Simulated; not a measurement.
## SrBr2 (fluorite): gap against strain (isotropic on every length)

SrBr2 built on the fluorite prototype, relaxed with r2SCAN in a PAW code, then strained (isotropic on every length; changes of length per length, axes as in the cell below) with the atoms relaxed again within the symmetry that is left. It is cubic, Fm-3m (No. 225); conventional cell a = 7.405 Å, 33.84 Å³ an atom. Sr is surrounded by 8 Br at 3.21 Å; Br is surrounded by 4 Sr at 3.21 Å. All values are calculated for a non-magnetic cell, which may be hypothetical.

```yaml
crystal:
  lattice:
    - [0.00000, 3.70257, 3.70257]
    - [3.70257, 0.00000, 3.70257]
    - [3.70257, 3.70257, 0.00000]
  atoms:
    - { symbol: Sr, position: [0.00000, 0.00000, 0.00000] }
    - { symbol: Br, position: [0.25000, 0.25000, 0.25000] }
    - { symbol: Br, position: [0.75000, 0.75000, 0.75000] }
```

Gaps are the least over each mesh (PBE 6×6×6, r2SCAN 6×6×6, HSE06 4×4×4 when unstrained) and the special points, which keep their unstrained names; stress is the change from the unstrained cell, compression positive.

```
strain (%)  gap, PBE (eV)  gap, r2SCAN (eV)  gap, HSE06 (eV)  edges, HSE06  mean stress, r2SCAN (GPa)  energy rise, r2SCAN (meV/atom)
      -0.5          4.239             4.890            5.367         X → Γ                      +0.48                             0.7
       0.0          4.193             4.844            5.319         X → Γ                       0.00                             0.0
     +1.87          4.025             4.678            5.144         X → Γ                      -1.51                             9.6
```

Q: Estimate the row for a strain of +5.0 %.

A:
```
strain (%)  gap, PBE (eV)  gap, r2SCAN (eV)  gap, HSE06 (eV)  edges, HSE06  mean stress, r2SCAN (GPa)  energy rise, r2SCAN (meV/atom)
      +5.0          3.763             4.416            4.869         X → Γ                      -3.23                            61.6
```

Between zero and the nearest strains the slope of the HSE06 gap against strain is -0.096 eV per percent for negative and -0.093 for positive strain.

Spin-orbit coupling is left out.

The meshes of the hybrids are coarse, so their gaps aren't converged to the digits shown.

Wall-clock times with 3 atoms in the input: PBE single point (4 runs), 0.77 to 3.2 s each; r2SCAN single point (4 runs), 1.9 to 6.3 s each; HSE06 single point (4 runs), 21 s to 2 min each. They ran on 4 threads of Arm Neoverse V1 (where recorded). Launch command of the longest: `dft run input.yaml --threads 4 --pin off --max-ram 3686MiB --backend cpu --events-out ev --progress --plain --runs-dir out`. The times give a sense of scale, and aren't a controlled comparison. Some hosts were shared with other jobs. The program was a development build.
